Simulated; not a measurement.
Consider a crystal of SiAs in space group P6_3/mmc (No. 194), with Si on 2a and 4f; As on 4f and 2b. The cell of SiAs is invented: close-packed anion layers stacked ABCBAC, with sites between them filled layer by layer (elements of the layers in order: As As As As As As).

The calculation used an electronic-structure code, DFT PBE, scalar-relativistic, plane waves, PAW. Cutoff 420 eV, Γ-centred mesh, Gaussian smearing, no spin polarisation.

The zero of energy is the elements' standard structures at the same level; no fitted shifts are applied.

Q: Predict the relaxed structure.

A:

Space group P6_3/mmc (No. 194). a = 3.680 Å, b = 3.680 Å, c = 18.394 Å, α = 90.00°, β = 90.00°, γ = 120.00°
```csv
atom,site,symmetry,x,y,z
Si,2a,-3m.,0.0000,0.0000,0.0000
Si,4f,3m.,0.3333,0.6667,0.1644
As,4f,3m.,0.3333,0.6667,0.9176
As,2b,-6m2,0.0000,0.0000,0.2500
```

Si on a site of symmetry -3m is surrounded by 6 As at 2.61 Å; Si on a site of symmetry 3m is surrounded by 6 As at 2.61–2.64 Å; As on a site of symmetry 3m has 6 Si at 2.61 Å; As on a site of symmetry -6m2 is surrounded by 6 Si at 2.64 Å. Another local minimum with the same sites may exist.

Q: And its energy and gap?

A: The formation energy is +0.17 eV/atom. The gap on the 12×12×2 mesh of the 12-atom cell is 0 eV (a metal). The separate elements lie lower, so it is unstable against them.

The last run used Gaussian smearing of 0.10 eV. The reference form of As is held partly by dispersion forces, which this level lacks. Symmetry constrained the relaxation, so the result can be a saddle point.

Wall times with 12 atoms in the input, where recorded: PBE single point, 11 s; PBE cell relaxation (2 runs), 50 s to 4.9 min each. They ran on one thread of Intel Xeon at 2.5 GHz (Skylake/Cascade Lake). Launch command: `dft run input.yaml --threads 1 --pin off --max-ram 2560MiB --backend cpu --events-out ev --progress --plain --runs-dir out`. This isn't a like-for-like benchmark. The hosts were shared, and the program was a development build.
